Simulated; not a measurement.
Level of theory: DFT PBE, scalar-relativistic, plane waves, PAW. Cutoff 420 eV, Γ-centred meshes of about 0.25 Å⁻¹ or finer for metals and 0.3 Å⁻¹ for insulators (2π included), Gaussian smearing. No spin polarisation.

A search over trial structures of Li₂Zr₂O₃ gave this relaxed cell.

```
CELL_PARAMETERS angstrom
5.58715 -1.52252 0.00000
5.58715 1.52252 0.00000
-1.80954 0.00000 4.79940
ATOMIC_POSITIONS crystal
Li 0.84367 0.84367 0.15583
Li 0.15632 0.15632 0.84417
Zr 0.60795 0.60795 0.30872
Zr 0.39205 0.39205 0.69128
O 0.00000 0.00000 0.00000
O 0.24958 0.24958 0.26598
O 0.75042 0.75042 0.73402
```

Question: Does it survive phonon and random-displacement tests?

Answer: As far as tested, yes. The phonons at Γ show no imaginary mode. (Phonon run: 10×10×6 k mesh, Gaussian smearing of 0.10 eV.) After random moves of the atoms it relaxes back. Other q points weren't tested. The optical modes at Γ run from 145 to 506 cm⁻¹. Li has 4 O at 2.04–2.16 Å, 2 Li at 2.63 Å, 7 Zr at 3.00–3.17 Å and 2 Li at 3.05 Å; around Zr lie 5 O at 2.20–2.26 Å, 7 Li at 3.00–3.17 Å and 2 Zr at 3.05 Å; O on a site of symmetry 2/m has 2 Li at 2.16 Å and 4 Zr at 2.22 Å; around O on a site of symmetry m lie 3 Li at 2.04 Å and 3 Zr at 2.20–2.26 Å.

Phonons of metals hang on the k mesh and the smearing.

Wall-clock times, where recorded: PBE cell relaxation (7 atoms), 2.7 min on one thread; PBE phonon run, 3.5 min on 3 threads. They ran on Intel Xeon Platinum 8488C (Sapphire Rapids). Each time covers all that its run computed. The hosts were shared with other jobs. The program was a development build.
